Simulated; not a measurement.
# ⁴⁹Ti nuclear quadrupole resonance in Ti2O3 under strain

Cell: a COD entry, relaxed with PBE at fixed cell and then changed (z stretched by 1 %, ions relaxed).

```
CELL_PARAMETERS angstrom
2.57450 1.48639 4.59280
-2.57450 1.48639 4.59280
0.00000 -2.97278 4.59280
ATOMIC_POSITIONS crystal
Ti 0.84576 0.84576 0.84576
Ti 0.65424 0.65424 0.65424
Ti 0.15424 0.15424 0.15424
Ti 0.34576 0.34576 0.34576
O 0.06218 0.43782 0.75000
O 0.75000 0.06218 0.43782
O 0.43782 0.75000 0.06218
O 0.93782 0.56218 0.25000
O 0.25000 0.93782 0.56218
O 0.56218 0.25000 0.93782
```

Sites (sets of like atoms) are named by element and the number of their first atom in this list.

All values are calculated (DFT, PBE, plane waves and PAW, scalar-relativistic, collinear spin, 420 eV cutoff, Γ-centred 9×9×9 k-points, Fermi–Dirac smearing 0.05 eV), not measured. Start moments as typed (μB): 1 on each Ti, none on the rest.

⁴⁹Ti: I = 7/2, Q = 247.0 mb (year-2017 value). Static lattice, zero field.

Question: The simulated lines lie at 0.847, 1.69, 2.54 MHz. What are |C_Q|, η and |V_zz| at Ti?

Answer: For I = 7/2 and η = 0 the lines are |C_Q|/14 times 1, 2 and 3; η shifts the lowest up most. Here |C_Q| = 11.9 MHz, η = 0.00 and |V_zz| = 1.99 × 10²¹ V/m². The calculation gives V_zz negative; the lines don't show the sign. The site has 6 O at 2.02–2.08 Å.

An axis of threefold or higher order runs through Ti, so V_zz lies along it and η is zero.

The run finds no gap above 0.1 eV (a metal, or nearly one), so the gradients can move by 10 % or more with the k-mesh. Semilocal functionals can leave a metal where correlation in the d or f shell opens a gap in the real compound, and that would change the values at and beside Ti. The start moments die out, and the run ends without spin.

The relaxation (3 steps) took 46 s of wall time (2.9 min of CPU time) and 1.2 GiB at its peak, on 4 threads of Intel Xeon Platinum 8259CL CPU @ 2.50GHz (Skylake/Cascade Lake) (x86_64; 16 cores open to the job, memory cap 8.0 GiB, no GPU), a shared host with a load of 0.4 a core.
